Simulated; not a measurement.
## CsCl-type EuAs

Level of theory: DFT, PBE, scalar-relativistic, collinear spin; plane waves to 420 eV with PAW datasets, 10×10×10 k-mesh, Gaussian smearing of 0.05 eV; PAW files: the program's generated set soft_2.

```
CELL_PARAMETERS angstrom
3.69134 0.00000 0.00000
0.00000 3.69134 0.00000
0.00000 0.00000 3.69134
ATOMIC_POSITIONS crystal
Eu 0.00000 0.00000 0.00000
As 0.50000 0.50000 0.50000
```

The start was a prototype's sites filled with these elements. The Crystallography Open Database lists the compound in space group P-62m, so this is a trial structure.

The geometry is fixed. Moments are started on Eu in several ways. q is the propagation vector of an order in a doubled cell, in units of this cell's reciprocal vectors; doubled cells take an equivalent mesh or are counted from a ferromagnetic run in the same cell, unless said otherwise. Energies count from the first row, the state in which the cell was relaxed.

The starts:
- ferromagnetic
- no spin polarisation
- antiparallel, q = (0, 0, 1/2)
- antiparallel, q = (0, 1/2, 1/2)
- antiparallel, q = (1/2, 1/2, 1/2)

Problem. Which start ends lowest?

Solution. Lowest: antiparallel, q = (0, 0, 1/2).

| start | largest typed moment (μB) | ΔE (meV/atom) | gap on the mesh (eV) | P (GPa) | final spin moments (μB) |
| --- | --- | --- | --- | --- | --- |
| ferromagnetic | 7.26* | 0.0 | metal | 0.0 | Eu 6.64; As -0.17 |
| no spin polarisation | 0.00 | 3428.8 | metal | -5.0 | none |
| antiparallel, q = (0, 0, 1/2) | 6.00* | -15.7 | metal | -0.1 | Eu 6.70, -6.70 |
| antiparallel, q = (0, 1/2, 1/2) | 6.00* | 4.0 | metal | 0.2 | Eu 6.65, -6.65 |
| antiparallel, q = (1/2, 1/2, 1/2) | 6.00* | -0.7 | metal | 0.1 | Eu 6.67, -6.67 |

A star marks runs that didn't start from the typed moments alone: the program put its own moment for the open shell in their place.

The program noted a lower state or an instability beside: antiparallel, q = (1/2, 1/2, 1/2). The lower rows of the table may be what it saw.

The program marks the state without spin polarisation as possibly unstable.

Only orders that fit these small cells were tried, so the real crystal's order may be another.

Without a U the 4f levels of Eu lie too near the Fermi level, so their share of the states there, and what hangs on it, is overstated. Spin–orbit coupling, which matters for such heavy elements, is left out. Site moments are of spin, integrated over atomic spheres. For an f⁶ shell, the formal count of Eu here, Hund's rules give L = S = 3 and J = 0, a non-magnetic ion. Spin-polarised DFT, with or without U, favours a large spin moment instead, a known failure, so moments and magnetic energies here aren't predictions.

The open shells may stand above their lowest state.

Cost: 7 of the runs behind this (inputs of 2 to 4 atoms) took 7.1 to 94 s of wall time each (median 11 s), on 2 threads of Arm Neoverse V2. Launch command: `dft run input.yaml --threads 2 --pin off --max-ram 2662MiB --backend cpu --events-out ev --progress --plain --runs-dir out`. The hosts were shared, and the program was a development build.
